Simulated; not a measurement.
HfSi₂: competing structure types

Computed with an electronic-structure code (plane waves, PAW, 420 eV cutoff): PBE, scalar-relativistic, spin polarisation where moments were expected, Gaussian smearing of 0.05 eV.

3 relaxed cells of HfSi2 are compared, each from another structure type and at zero pressure. Energies are at 0 K and, with meshes that differ between cells, good to about 5 meV/atom.

| start | final group | ΔE (meV/atom) | V (Å³/atom) | gap (eV) | B0 (GPa) | unlike neighbours of Hf | their mean distance (Å) |
| --- | --- | --- | --- | --- | --- | --- | --- |
| ZrSi2-type | Cmcm | 0 | 16.39 | metal | 125 | 10 | 2.79 |
| MoSi2-type | I4/mmm | 236 | 16.17 | metal | 133 | 10 | 2.86 |
| AlB2-type | P6/mmm | 409 | 16.43 | metal | 123 | 12 | 2.91 |

Unlike neighbours are counted within 20 % of the shortest unlike distance from the first Hf site.

The lowest is the ZrSi2-type start (final group Cmcm), 236 meV/atom under the MoSi2-type start (final group I4/mmm); for scale, kT at 300 K is 26 meV.

Only the structures tried are compared; a structure that wasn't tried may lie lower. The heavy elements are treated without spin–orbit coupling.

All runs used the PAW datasets of the set soft_2.

Wall time of the runs with 3 to 6 atoms in the input, where recorded: PBE fixed-volume relaxation (21 runs), 7 to 44 s each; PBE single point (3 runs), 17 to 52 s each. They ran on 2 to 4 threads of Arm Neoverse V1 or Intel Xeon 6975P-C (Granite Rapids). Each time covers all that its run computed. The hosts were shared with other jobs. The program was a development build.
